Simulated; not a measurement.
## Two states of VClO

```yaml
crystal:
  lattice:
    - [7.74554, 0.00000, 0.00000]
    - [-0.06032, -3.52488, 0.00000]
    - [0.00000, 0.00000, 18.91780]
  atoms:
    - { symbol: V, position: [0.07826, 0.51460, 0.44931] }
    - { symbol: V, position: [0.94293, 0.00785, 0.54665] }
    - { symbol: O, position: [0.94622, 0.00867, 0.45261] }
    - { symbol: O, position: [0.06529, 0.49283, 0.54522] }
    - { symbol: Cl, position: [0.31721, 0.99202, 0.45061] }
    - { symbol: Cl, position: [0.71455, 0.47386, 0.55069] }
```

Method: r2SCAN, with U = 7.58 eV and J = 0.61 eV on V d (all-electron-ortho-atomic projectors), dipole correction along c; PAW, plane waves to 500 eV, 3×5×1 (shifted by 0, 0.5, 0 steps) mesh, fermi-dirac occupations (width 0.1 eV), atoms fixed.

State A: V1 up, V2 down (collinear spin). State B: V1 up, V2 up (collinear spin).

Question: Compare the two self-consistent states.

Answer: They are level within 1 meV an atom.

| state | free energy (meV/atom) | largest moment in a small sphere (μB) | net moment (μB/cell) | gap on mesh (eV) | pressure (GPa) | largest force (eV/Å) |
| --- | --- | --- | --- | --- | --- | --- |
| A | 0.0 | 1.43 | 0.00 | 3.75 | 0.8 | 3.67 |
| B | 0.7 | 1.47 | 4.00 | 3.63 | 0.8 | 3.78 |

Origin: a slab in vacuum, so it need not be a known compound. Caveats: the exchange-correlation potential is rough where the density is thin; an odd or shifted mesh can miss the band edges, so this level's true gap may be smaller; atoms or cell far from equilibrium; stress is the mean over slab and vacuum.

Run times: of two timed runs behind this (inputs of 6 atoms), the shorter needed 6.1 min of wall time and the longer 6.6 min, on one thread (processor not recorded). The program was a development build.
